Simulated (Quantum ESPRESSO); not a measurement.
# CdS (Hawleyite): modes at Γ and the response to a field, part 2 of 4

Aim: the zone-centre modes of CdS (Hawleyite).

Quantum ESPRESSO 7.5; DFT LDA, scalar-relativistic, plane waves, PseudoDojo norm-conserving pseudopotentials.

So far. Step 2 (A first look): A gap of 0.86 eV opens on this mesh, so the crystal is taken as an insulator; the start stands at -2.4 GPa. Step 4 (Ground state): The cell stands at 0.002 GPa, close enough for phonons.

**5. Zone-centre response**

At q = 0 one unit cell holds all displacements; symmetry groups them into irreducible representations that are solved one by one. The response to a field gives ε∞ and the Born charges, which polar modes need.

The input, ph.in:

```
phonons
&inputph
   prefix = 'x'
   outdir = './tmp'
   fildyn = 'g.dyn'
   tr2_ph = 1.0d-18
   epsil = .true.
/
0.000000000000 0.000000000000 0.000000000000
```

Launch:

```bash
> OMP_NUM_THREADS=1 mpirun -n 4 ph.x -nk 4 -in ph.in > ph.out
```

The log of the run:

```text
[banners, grids, parts of the stress and lines that vanish by symmetry left out]
[banner, memory and clock lines left out]
Program PHONON v.7.5

     ./tmp/x.save/

     IMPORTANT: XC functional enforced from input :
     Exchange-correlation= PW
                           (   1   4   0   0   0   0   0)
     Any further DFT definition will be discarded
     Please, verify this is what you really want

     G-vector sticks info

     Reading collected, re-writing distributed wavefunctions in ./tmp/

     Number and degeneracy of irreps per q-point
       N         xq(1)         xq(2)         xq(3)   N irreps
       1   0.000000000   0.000000000   0.000000000       2
        3   3

     Calculation of q =    0.0000000   0.0000000   0.0000000

     phonons

     bravais-lattice index     =            2
     lattice parameter (alat)  =      10.8842  a.u.
     unit-cell volume          =     322.3471 (a.u.)^3
     number of atoms/cell      =            2
     number of atomic types    =            2
     kinetic-energy cut-off    =     112.0000  Ry
     charge density cut-off    =     448.0000  Ry
     convergence threshold     =      1.0E-18
     beta                      =       0.7000
     number of iterations used =            4
     Exchange-correlation= PW
                           (   1   4   0   0   0   0   0)

     celldm(1)=   10.88415  celldm(2)=    0.00000  celldm(3)=    0.00000
     celldm(4)=    0.00000  celldm(5)=    0.00000  celldm(6)=    0.00000

     crystal axes: (cart. coord. in units of alat)
               a(1) = ( -0.5000  0.0000  0.5000 )
               a(2) = (  0.0000  0.5000  0.5000 )
               a(3) = ( -0.5000  0.5000  0.0000 )

     reciprocal axes: (cart. coord. in units 2 pi/alat)
               b(1) = ( -1.0000 -1.0000  1.0000 )
               b(2) = (  1.0000  1.0000  1.0000 )
               b(3) = ( -1.0000  1.0000 -1.0000 )

     Atoms inside the unit cell:

     Cartesian axes

     site n.  atom      mass           positions (alat units)
        1  Cd    112.4140   tau(    1) = (    0.00000    0.00000    0.00000  )
        2  S      32.0600   tau(    2) = (   -0.25000    0.25000    0.25000  )

     Computing dynamical matrix for
                    q = (   0.0000000   0.0000000   0.0000000 )

     25 Sym.Ops. (with q -> -q+G )

     G cutoff = 1344.3348  (  51493 G-vectors)     FFT grid: ( 54, 54, 54)
     number of k points=    29
                       cart. coord. in units 2pi/alat
        k(    1) = (   0.0000000   0.0000000   0.0000000), wk =   0.0039062
        k(    2) = (  -0.1250000   0.1250000  -0.1250000), wk =   0.0312500
        k(    3) = (  -0.2500000   0.2500000  -0.2500000), wk =   0.0312500
        [... further k-points left out ...]

     PseudoPot. # 1 for Cd read from file:
     ./pseudo/Cd.upf
     Pseudo is Norm-conserving + core correction, Zval = 20.0
     Using radial grid of 1336 points,  6 beta functions with:
                l(1) =   0
                l(2) =   0
                l(3) =   1
                l(4) =   1
                l(5) =   2
                l(6) =   2

     PseudoPot. # 2 for S  read from file:
     ./pseudo/S.upf
     Pseudo is Norm-conserving + core correction, Zval =  6.0
     Using radial grid of 1132 points,  6 beta functions with:
                l(1) =   0
                l(2) =   0
                l(3) =   1
                l(4) =   1
                l(5) =   2
                l(6) =   2

     Mode symmetry, T_d (-43m)  point group:

     Electric field:
     Dielectric constant
     Born effective charges as d Force / d E

     Atomic displacements:
     There are    2 irreducible representations

     Representation     1      3 modes -  To be done

     Representation     2      3 modes -  To be done

     Alpha used in Ewald sum =   2.8000

     Electric Fields Calculation

      iter #   1   av.it.:   8.9
      thresh= 1.000E-02 alpha_mix =  0.700 |ddv_scf|^2 =  4.037E-08

      iter #   2   av.it.:  18.2
      thresh= 2.009E-05 alpha_mix =  0.700 |ddv_scf|^2 =  4.156E-09

      iter #   3   av.it.:  17.7
      thresh= 6.447E-06 alpha_mix =  0.700 |ddv_scf|^2 =  5.900E-11

      iter #   4   av.it.:  18.0
      thresh= 7.681E-07 alpha_mix =  0.700 |ddv_scf|^2 =  2.099E-12

      iter #   5   av.it.:  18.4
      thresh= 1.449E-07 alpha_mix =  0.700 |ddv_scf|^2 =  1.284E-13

      iter #   6   av.it.:  18.3
      thresh= 3.583E-08 alpha_mix =  0.700 |ddv_scf|^2 =  1.456E-15

      iter #   7   av.it.:  18.2
      thresh= 3.816E-09 alpha_mix =  0.700 |ddv_scf|^2 =  1.059E-17

      iter #   8   av.it.:  19.2
      thresh= 3.255E-10 alpha_mix =  0.700 |ddv_scf|^2 =  1.279E-19

     End of electric fields calculation

          Dielectric constant in cartesian axis

          (       7.557421948      -0.000000000      -0.000000000 )
          (      -0.000000000       7.557421948      -0.000000000 )
          (      -0.000000000      -0.000000000       7.557421948 )

          Effective charges (d Force / dE) in cartesian axis without acoustic sum rule applied (asr)

           atom    1  Cd    Mean Z*:        2.15980
      Ex  (        2.15980        0.00000       -0.00000 )
      Ey  (       -0.00000        2.15980       -0.00000 )
      Ez  (       -0.00000       -0.00000        2.15980 )
           atom    2  S     Mean Z*:       -2.18879
      Ex  (       -2.18879        0.00000       -0.00000 )
      Ey  (        0.00000       -2.18879        0.00000 )
      Ez  (       -0.00000       -0.00000       -2.18879 )

          Effective charges Sum: Mean:       -0.02898
             -0.02898       -0.00000       -0.00000
              0.00000       -0.02898       -0.00000
             -0.00000       -0.00000       -0.02898

          Effective charges (d Force / dE) in cartesian axis with asr applied:
           atom    1  Cd    Mean Z*:        2.17429
      E*x (        2.17429       -0.00000       -0.00000 )
      E*y (       -0.00000        2.17429       -0.00000 )
      E*z (       -0.00000       -0.00000        2.17429 )
           atom    2  S     Mean Z*:       -2.17429
      E*x (       -2.17429        0.00000        0.00000 )
      E*y (        0.00000       -2.17429        0.00000 )
      E*z (        0.00000        0.00000       -2.17429 )

     Representation #   1 modes #   1   2   3

     Self-consistent Calculation

      iter #   1   av.it.:   8.6
      thresh= 1.000E-02 alpha_mix =  0.700 |ddv_scf|^2 =  7.136E-08

      iter #   2   av.it.:  18.2
      thresh= 2.671E-05 alpha_mix =  0.700 |ddv_scf|^2 =  9.817E-09

      iter #   3   av.it.:  17.9
      thresh= 9.908E-06 alpha_mix =  0.700 |ddv_scf|^2 =  7.663E-11

      iter #   4   av.it.:  18.0
      thresh= 8.754E-07 alpha_mix =  0.700 |ddv_scf|^2 =  9.991E-13

      iter #   5   av.it.:  18.5
      thresh= 9.996E-08 alpha_mix =  0.700 |ddv_scf|^2 =  6.079E-14

      iter #   6   av.it.:  18.5
      thresh= 2.466E-08 alpha_mix =  0.700 |ddv_scf|^2 =  3.449E-16

[...]
End of self-consistent calculation

     Convergence has been achieved

     Representation #   2 modes #   4   5   6

     Self-consistent Calculation

[...]
iter #   2   av.it.:  19.2
      thresh= 1.957E-04 alpha_mix =  0.700 |ddv_scf|^2 =  5.786E-07

      iter #   3   av.it.:  18.8
      thresh= 7.606E-05 alpha_mix =  0.700 |ddv_scf|^2 =  1.229E-09

      iter #   4   av.it.:  19.0
      thresh= 3.506E-06 alpha_mix =  0.700 |ddv_scf|^2 =  1.134E-10

      iter #   5   av.it.:  19.1
      thresh= 1.065E-06 alpha_mix =  0.700 |ddv_scf|^2 =  2.421E-13

      iter #   6   av.it.:  19.4
      thresh= 4.920E-08 alpha_mix =  0.700 |ddv_scf|^2 =  2.112E-15

      iter #   7   av.it.:  19.0
      thresh= 4.596E-09 alpha_mix =  0.700 |ddv_scf|^2 =  6.385E-17

      iter #   8   av.it.:  18.9
      thresh= 7.991E-10 alpha_mix =  0.700 |ddv_scf|^2 =  5.467E-19

     End of self-consistent calculation

     Convergence has been achieved

     Number of q in the star =    1
     List of q in the star:
          1   0.000000000   0.000000000   0.000000000

          Dielectric constant in cartesian axis

          (       7.557421948      -0.000000000      -0.000000000 )
          (      -0.000000000       7.557421948      -0.000000000 )
          (      -0.000000000      -0.000000000       7.557421948 )

          Effective charges (d Force / dE) in cartesian axis without acoustic sum rule applied (asr)

           atom    1  Cd    Mean Z*:        2.15980
      Ex  (        2.15980        0.00000       -0.00000 )
      Ey  (       -0.00000        2.15980       -0.00000 )
      Ez  (       -0.00000       -0.00000        2.15980 )
           atom    2  S     Mean Z*:       -2.18879
      Ex  (       -2.18879        0.00000       -0.00000 )
      Ey  (        0.00000       -2.18879        0.00000 )
      Ez  (       -0.00000       -0.00000       -2.18879 )

          Effective charges Sum: Mean:       -0.02898
             -0.02898       -0.00000       -0.00000
              0.00000       -0.02898       -0.00000
             -0.00000       -0.00000       -0.02898

          Effective charges (d Force / dE) in cartesian axis with asr applied:
           atom    1  Cd    Mean Z*:        2.17429
      E*x (        2.17429       -0.00000       -0.00000 )
      E*y (       -0.00000        2.17429       -0.00000 )
      E*z (       -0.00000       -0.00000        2.17429 )
           atom    2  S     Mean Z*:       -2.17429
      E*x (       -2.17429        0.00000        0.00000 )
      E*y (        0.00000       -2.17429        0.00000 )
      E*z (        0.00000        0.00000       -2.17429 )

     Diagonalizing the dynamical matrix

     q = (    0.000000000   0.000000000   0.000000000 )

 **************************************************************************
     freq (    1) =       0.023733 [THz] =       0.791646 [cm-1]
     freq (    2) =       0.023733 [THz] =       0.791646 [cm-1]
     freq (    3) =       0.023733 [THz] =       0.791646 [cm-1]
     freq (    4) =       7.311948 [THz] =     243.900315 [cm-1]
     freq (    5) =       7.311948 [THz] =     243.900315 [cm-1]
     freq (    6) =       7.311948 [THz] =     243.900315 [cm-1]
 **************************************************************************

     Mode symmetry, T_d (-43m)  point group:

     freq (   1-   3) =          0.8  [cm-1]   --> T_2  G_15 P_4   I+R
     freq (   4-   6) =        243.9  [cm-1]   --> T_2  G_15 P_4   I+R
```

The job ended after 11 min (4 MPI ranks of Arm Neoverse V1, shared host; 44 min of CPU time).

Numbers from this step:

```yaml
miss_of_the_charge_sum_rule: 0.02899 e
largest_acoustic_frequency_at_the_zone_centre_before_the_sum_rule: 0.79 cm⁻¹
highest_optical_zone_centre_mode_no_lo_to_term: 243.9 cm⁻¹
lowest_optical_zone_centre_mode: 243.9 cm⁻¹
mean_high_frequency_dielectric_constant: 7.557
largest_born_charge_in_size_third_of_the_trace: 2.189 e
```

Born charge (rows field, columns displacement), before the sum rule (e), principal values of the symmetric part by kind of site:

```tsv
atom	atoms with these values	low	middle	high	mean
Cd1	1	2.16	2.16	2.16	2.16
S2	1	-2.19	-2.19	-2.19	-2.19
```

In full for S2:

```
-2.19  0.00  0.00
 0.00 -2.19  0.00
 0.00  0.00 -2.19
```

High-frequency dielectric tensor:

```
7.56 0.00 0.00
0.00 7.56 0.00
0.00 0.00 7.56
```

The acoustic modes at Γ come out as far as 0.8 cm⁻¹ from zero, where they should vanish, a small numerical error; the Born charges miss their sum rule by 0.029 e, which is fair.

**6. Modes with the sum rule**

A rigid shift of the crystal must cost nothing, but grids and finite bases break this; the acoustic sum rule is imposed before the matrix is diagonalised again. With Born charges the intensities follow, and the static dielectric tensor.

The input, dynmat.in:

```
&input
   fildyn = 'g.dyn'
   asr = 'simple'
   fileig = 'dynmat.eig'
   lperm = .true.
/
```

Launch:

```bash
> dynmat.x -in dynmat.in > dynmat.out
```

The log of the run:

```text
[banner, memory and clock lines left out]
Program DYNMAT v.7.5

     Reading Dynamical Matrix from file g.dyn
     ...Force constants read
     ...epsilon and Z* read
     A direction for q was not specified:TO-LO splitting will be absent

     Polarizability (A^3 units)
     multiply by 0.313892 for Clausius-Mossotti correction
        24.925875   -0.000000   -0.000000
        -0.000000   24.925875   -0.000000
        -0.000000   -0.000000   24.925875

     IR activities are in (D/A)^2/amu units

# mode   [cm-1]    [THz]      IR
    1      0.00    0.0000    0.0000
    2      0.00    0.0000    0.0000
    3      0.00    0.0000    0.0000
    4    243.90    7.3120    4.3723
    5    243.90    7.3120    4.3723
    6    243.90    7.3120    4.3723

Electronic dielectric permittivity tensor (relative, adimensional)
         7.557422   -0.000000   -0.000000
        -0.000000    7.557422   -0.000000
        -0.000000   -0.000000    7.557422

 ... with zone-center polar mode contributions
        10.839192    0.000000    0.000000
         0.000000   10.839192    0.000000
         0.000000    0.000000   10.839192
```

Run time: 0.47 s. Hardware: 1 thread.

This step gave:

```yaml
mean_static_dielectric_constant: 10.84
```

Unit eigenvectors of the mass-weighted matrix after the sum rule; no LO-TO term. The modes at Γ (shares of kinetic energy by element, %):

```tsv
mode	frequency (cm⁻¹)	symmetry	Cd %	S %
1	0.0	acoustic	78	22
2	0.0	acoustic	78	22
3	0.0	acoustic	78	22
4	243.9	T2	22	78
5	243.9	T2	22	78
6	243.9	T2	22	78
```

Displacements in mode 5 (243.9 cm⁻¹), the largest set to 1:
```
Cd1  0.00  0.00 -0.29
S2   0.00  0.00  1.00
```

Degenerate modes summed, no LO-TO term. Infrared lines, with heights relative to the strongest:

```tsv
position (cm⁻¹)	lines merged	label	IR intensity, relative
244	3	T2	100
```

Static dielectric tensor (ions relaxed, fixed cell):

```
10.84  0.00  0.00
 0.00 10.84  0.00
 0.00  0.00 10.84
```

The rule moves no optical mode by more than 0.1 cm⁻¹.

**7. Modes along a direction of q (1 0 0)**

A longitudinal polar mode sets up a macroscopic field that stiffens it; the term hangs on the direction from which q goes to zero.

The input, dynmat.in:

```
&input
   fildyn = 'g.dyn'
   asr = 'simple'
   fileig = 'dynmat.eig'
   q(1) = 1.0
   q(2) = 0.0
   q(3) = 0.0
/
```

Launch:

```bash
> dynmat.x -in dynmat.in > dynmat.out
```

The log of the run:

```text
[banner, memory and clock lines left out]
Program DYNMAT v.7.5

     Reading Dynamical Matrix from file g.dyn
     ...Force constants read
     ...epsilon and Z* read

     Polarizability (A^3 units)
     multiply by 0.313892 for Clausius-Mossotti correction
        24.925875   -0.000000   -0.000000
        -0.000000   24.925875   -0.000000
        -0.000000   -0.000000   24.925875

     IR activities are in (D/A)^2/amu units

# mode   [cm-1]    [THz]      IR
    1     -0.00   -0.0000    0.0000
    2     -0.00   -0.0000    0.0000
    3      0.00    0.0000    0.0000
    4    243.90    7.3120    4.3723
    5    243.90    7.3120    4.3723
    6    292.10    8.7568    4.3723
```

Wall time 0.45 s (1 thread).

This step gave:

```yaml
highest_mode_moved_by_the_lo_to_term: 292.1 cm⁻¹
```

Zone-centre frequencies as printed; negative means imaginary. Modes:

```tsv
mode	frequency (cm⁻¹)
1	0
2	0
3	0
4	243.9
5	243.9
6	292.1
```

The field moves one mode, from 244 to 292 cm⁻¹; the others stay.

**8. Ground state, volume × 0.94**

Bonds stiffen under compression, so frequencies follow the volume; the atoms are not relaxed anew.

The input, scf.in:

```
&control
   calculation = 'scf'
   prefix = 'x'
   outdir = './tmp'
   pseudo_dir = './pseudo'
   tprnfor = .true.
   tstress = .true.
/
&system
   ibrav = 2
   celldm(1) = 10.66196373
   nat = 2
   ntyp = 2
   ecutwfc = 112.0
   occupations = 'fixed'
   nbnd = 15
/
&electrons
   conv_thr = 1.0d-12
   mixing_beta = 0.7
   electron_maxstep = 100
/
ATOMIC_SPECIES
 Cd    112.4140  Cd.upf
 S      32.0600  S.upf
ATOMIC_POSITIONS crystal
 Cd     0.000000000   0.000000000   0.000000000
 S      0.250000000   0.250000000   0.250000000
K_POINTS automatic
 8 8 8 0 0 0
```

Launch:

```bash
> OMP_NUM_THREADS=1 mpirun -n 4 pw.x -nk 4 -in scf.in > scf.out
```

The log of the run:

```text
[banners, grids, parts of the stress and lines that vanish by symmetry left out]
[banner, memory and clock lines left out]
Program PWSCF v.7.5

[...]
kinetic-energy cutoff     =     112.0000  Ry
     charge density cutoff     =     448.0000  Ry
     scf convergence threshold =      1.0E-12
[...]
Exchange-correlation= SLA  PW   NOGX NOGC
                           (   1   4   0   0   0   0   0)
[...]
24 Sym. Ops. (no inversion) found
[...]
number of k points=    29
[...]
End of self-consistent calculation
[...]
highest occupied, lowest unoccupied level (ev):     8.2190    9.2860
!    total energy              =    -372.77472135 Ry
[...]
convergence has been achieved in  11 iterations
[...]
atom    1 type  1   force =     0.00000000    0.00000000    0.00000000
     atom    2 type  2   force =     0.00000000    0.00000000    0.00000000
     Total force =     0.000000     Total SCF correction =     0.000000
[...]
total   stress  (Ry/bohr**3)                   (kbar)     P=       48.50
[...]
XML data file, charge density, pseudopotentials, collected wavefunctions
```

Elapsed: 23 s, on 4 MPI ranks; 90 s of CPU time.

Numbers from this step:

```
volume per atom   : 22.45 Å³
pressure          : 4.85 GPa
gap on the k-mesh : 1.067 eV
```

(Continued in part 3 of 4.)

[Host names and launcher messages were left out of these logs when they were recorded.]

[Logs are printed without paths, hosts, clocks, repeated set-up lines and the standing remarks that a program may print on its own settings, such as how far it seeks lower states.]

[Hosts, paths, dates, database ids (printed as entryN), source tags and the programs' standing remarks are cut or masked in the printed files.]
